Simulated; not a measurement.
This guess for Eu₃MgB is about to be relaxed.

```cif
data_structure
_symmetry_space_group_name_H-M 'P 1'
_symmetry_Int_Tables_number 1
_cell_length_a 5.7587
_cell_length_b 5.7587
_cell_length_c 3.8921
_cell_angle_alpha 90.000
_cell_angle_beta 90.000
_cell_angle_gamma 120.000
_cell_volume 111.78
loop_
_atom_site_label
_atom_site_type_symbol
_atom_site_fract_x
_atom_site_fract_y
_atom_site_fract_z
_atom_site_occupancy
Eu1 Eu 0.50000 0.00000 0.00000 1
Eu2 Eu 0.00000 0.50000 0.00000 1
Eu3 Eu 0.50000 0.50000 0.00000 1
Mg1 Mg 0.00000 0.00000 0.00000 1
B1 B 0.00000 0.00000 0.50000 1
```

Computed with an electronic-structure code, DFT PBE, scalar-relativistic, plane waves, PAW. Cutoff 420 eV, Gaussian smearing, Γ-centred meshes. Cell and atoms relax first on a coarse mesh and then on a finer one. In between, the cell is made exact in the group found at 0.06 Å. In metals the finer mesh still leaves noise of several meV/atom or more. The steps can't lower the symmetry of their start. Collinear spin, starting moments Eu 7.0 (×3) μB.

A guess keeps its type if space group and coordination stay and the shape of the cell changes little (axis ratios within about 15 %, angles within 6°); the volume may change.

**Question.** Will the relaxed cell still be of the starting type?

**Answer.** It keeps its type. The symmetry stays P6/mmm (No. 191). The volume per atom grows by 57.6 %, from 22.4 to 35.2 Å³. The shortest distance goes from 1.95 Å (Mg–B) to 2.13 Å (Mg–B). The ratio c/a of the conventional cell changes by a factor of 0.91. Counting neighbours within 15 % of an atom's shortest distance, the start has B 2, Eu 6, Mg 2 and the end B 2, Eu 6, Mg 2.

The last run used collinear spin, a 6×6×10 mesh (in the run's order of axes) for its 5-atom cell and Gaussian smearing of 0.10 eV. The 4f shell of Eu is treated without a Hubbard U, which places its levels poorly. Another magnetic order may lie lower. Symmetry constrained the relaxation, so the result can be a saddle point. Another cell of Eu3MgB relaxed alike, in Pm-3m, lies 0.66 eV/atom lower, so this cell isn't the stable form at this level.

Wall-clock times with 5 atoms in the input, where recorded: PBE single point, 9.7 s; PBE cell relaxation (3 runs), 1.7 to 3.2 min each. They ran on one thread of Intel Xeon Platinum 8488C (Sapphire Rapids). Launch command: `dft run input.yaml --threads 1 --pin off --max-ram 2560MiB --backend cpu --events-out ev --progress --plain --runs-dir out`. This isn't a like-for-like benchmark. The hosts were shared, and the program was a development build.
